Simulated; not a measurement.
## Structures of Ba$_{3}$S$_{2}$: which is lowest?

Plane-wave DFT with scalar-relativistic PAW potentials, cutoff 420 eV, Γ-centred meshes chosen by cell and gap, Gaussian smearing with energies taken to zero width. Every cell was relaxed (cell and atoms) in a run of its own, within the symmetry of its start. Functional: PBE.

Relaxed structures (starts from databases or built by putting these elements on another compound's sites):
A. R-3c, 10 atoms in the computed cell, a = 7.691 Å, c = 22.817 Å; sites (symmetry × multiplicity) Ba .2 × 18, S 3. × 12; start: built
B. R32, 5 atoms in the computed cell, a = 7.543 Å, c = 11.861 Å; sites (symmetry × multiplicity) Ba .2 × 9, S 3. × 6; start: built

Q: Rank them by energy. Could pressure change the order?

A:
| structure | group | E − E(lowest) (meV/atom) | V (Å³/atom) | gap on mesh (eV) |
| --- | --- | --- | --- | --- |
| A | R-3c | 0.0 | 38.96 | 0.00 |
| B | R32 | 85 | 38.97 | 0.00 |

A is lowest, 85 meV/atom under B. The two lowest differ in volume by under 3 %, too little for a first-order estimate of what pressure does to that pair (other pairs aren't weighed here); with rigid cells even 3 % in favour of the higher one would need about 12 GPa. Other structures may lie lower than all of these, and vibrations aren't counted.

Spin-orbit coupling is left out, which matters for the bands of heavy elements. Spin polarisation was left out, and a magnetic state may lie lower.

Timing: of two timed runs behind this (PBE cell relaxation; inputs of 5 to 10 atoms), the shorter took 60 s of wall time and the longer 4.2 min, on one thread of Arm Neoverse V1. Launch command: `dft run input.yaml --threads 1 --pin off --max-ram 2560MiB --backend cpu --events-out ev --progress --plain --runs-dir out`. The hosts were shared with other jobs. The program was a development build.
